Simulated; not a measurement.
Theory: DFT PBE, scalar-relativistic, plane waves, PAW. Settings: cutoff 420 eV, Γ-centred meshes spaced at most about 0.3 Å⁻¹, and about 0.25 Å⁻¹ or finer for metals (2π included), Gaussian smearing. No spin polarisation.

Temperature and zero-point effects are left out.

Compare these two cells of Ga2GeO3, each relaxed at this level.

A. Space group Cmmm (No. 65), orthorhombic, a = 4.365 Å, b = 8.988 Å, c = 4.438 Å. Ga is surrounded by 1 O at 1.87 Å, 2 O at 2.20 Å, 1 Ga at 2.35 Å and 2 O at 2.51 Å; Ge has 2 O at 2.18 Å and 4 O at 2.65 Å; O on a site of symmetry m2m is surrounded by 1 Ga at 1.87 Å, 2 Ga at 2.20 Å and 2 Ge at 2.65 Å; O on a site of symmetry mmm is surrounded by 2 Ge at 2.18 Å and 4 Ga at 2.51 Å.

B. Space group P6/mmm (No. 191), hexagonal, a = 5.506 Å, c = 2.789 Å. Ga is surrounded by 6 O at 2.11 Å; Ge has 6 O at 2.75 Å and 2 Ge at 2.79 Å; around O lie 4 Ga at 2.11 Å, 2 Ge at 2.75 Å and 6 O at 2.75–2.79 Å.

Question: Which is lower in energy, and by how much?

Answer: B is lower, by 67 meV/atom. A has space group Cmmm (No. 65), 14.5 Å³/atom and no gap on its mesh; B has space group P6/mmm (No. 191), 12.2 Å³/atom and no gap. Counting O atoms around Ga and Ge (those within 1.25 times the shortest such distance or 1.15 times the sum of covalent radii; a plus sign parts nearer from farther groups; the shortest distance is added where it is long for a bond), A has Ga 1+2, Ge 2+4 and B has Ga 6, Ge 6 from 2.8 Å. Both come from invented guesses.

No dispersion correction is applied, so the spacing and binding between layers, chains or molecules are poorly described (Cmmm), and this can change margins and order among such cells. Cells relaxed within their symmetry can be saddle points.
